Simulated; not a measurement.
## Energy ranking of Ir₂Rh₃ structures

Level of theory: DFT PBE, scalar-relativistic, plane waves, PAW. Settings: cutoff 420 eV, Γ-centred meshes spaced at most about 0.3 Å⁻¹, and about 0.25 Å⁻¹ or finer for metals (2π included), Gaussian smearing. No spin polarisation.

The zero of energy is the elements' standard structures at the same level; no fitted shifts are applied.

Temperature and zero-point effects are left out. Larger cells and other orderings weren't all tried, so the list isn't exhaustive. The k mesh leaves some 4 meV/atom of noise in the energy of each metallic cell. These runs have no spin–orbit coupling, which can matter for Ir.

Invented guesses were relaxed alike, and ends that match in structure were merged. ΔE counts from the first row. Coordination counts all near atoms (those within 1.25 times the shortest distance at each site). The ends were matched against large subsets of the Crystallography Open Database and the Materials Project, so a missing match doesn't prove that a structure is unreported.

```json
{"#": "1", "reached from": "Ir and Rh ordered on hcp sites", "type and space group": "P6_3/mmc (No. 194)", "atoms": "10", "Å³/atom": "14.3", "coordination": "Ir 12, Rh 12", "ΔE (meV/atom)": "0", "gap on mesh (eV)": "0.00", "in databases": "no match"}
{"#": "2", "reached from": "Ir and Rh ordered on hcp sites", "type and space group": "P-6m2 (No. 187)", "atoms": "10", "Å³/atom": "14.3", "coordination": "Ir 12, Rh 12", "ΔE (meV/atom)": "0", "gap on mesh (eV)": "0.00", "in databases": "no match"}
{"#": "3", "reached from": "Ir and Rh ordered on hcp sites", "type and space group": "P-6m2 (No. 187)", "atoms": "10", "Å³/atom": "14.3", "coordination": "Ir 12, Rh 12", "ΔE (meV/atom)": "12", "gap on mesh (eV)": "0.00", "in databases": "no match"}
{"#": "4", "reached from": "Ir and Rh ordered on hcp sites", "type and space group": "P-3m1 (No. 164)", "atoms": "10", "Å³/atom": "14.3", "coordination": "Ir 12, Rh 12", "ΔE (meV/atom)": "18", "gap on mesh (eV)": "0.00", "in databases": "no match"}
```

The first two are tied within the noise. The first: Space group P6_3/mmc (No. 194), hexagonal, a = 2.735 Å, c = 22.028 Å. Ir is surrounded by 6 Rh at 2.70–2.72 Å and 6 Ir at 2.74 Å; around Rh on a site of symmetry 3m lie 3 Ir at 2.70 Å and 9 Rh at 2.72–2.74 Å; Rh on a site of symmetry -6m2 is surrounded by 6 Ir at 2.72 Å and 6 Rh at 2.74 Å. Its energy over the elements is +0.03 eV/atom. The separate elements lie lower, so it is unstable against them. An observed structure of this formula, if there is one, may be missing.

```
Ir Rh
1.0
     2.73521    0.00000    0.00000
    -1.36761    2.36876    0.00000
     0.00000    0.00000   22.02769
Ir Rh
4 6
Direct
  0.33333 0.66667 0.64973
  0.33333 0.66667 0.85027
  0.66667 0.33333 0.14973
  0.66667 0.33333 0.35027
  0.33333 0.66667 0.05038
  0.33333 0.66667 0.25000
  0.33333 0.66667 0.44962
  0.66667 0.33333 0.55037
  0.66667 0.33333 0.75000
  0.66667 0.33333 0.94963
```

The second: Space group P-6m2 (No. 187), hexagonal, a = 2.735 Å, c = 22.035 Å. Ir on a site of symmetry -6m2 has 6 Rh at 2.70 Å and 6 Ir at 2.73 Å; Ir on a site of symmetry 3m has 6 Rh at 2.70–2.72 Å and 6 Ir at 2.73 Å; Ir on a second site of symmetry -6m2 has 6 Rh at 2.71 Å and 6 Ir at 2.73 Å; Rh on its first site is surrounded by 3 Ir at 2.70 Å and 9 Rh at 2.72–2.73 Å; 2 more sites not described. Counting all near atoms, the first and the second both have Ir 12, Rh 12. Shaken at random and relaxed again, row 2 came back. Shaken at random and relaxed again, row 4 came back. Cells without such a test can be saddle points.
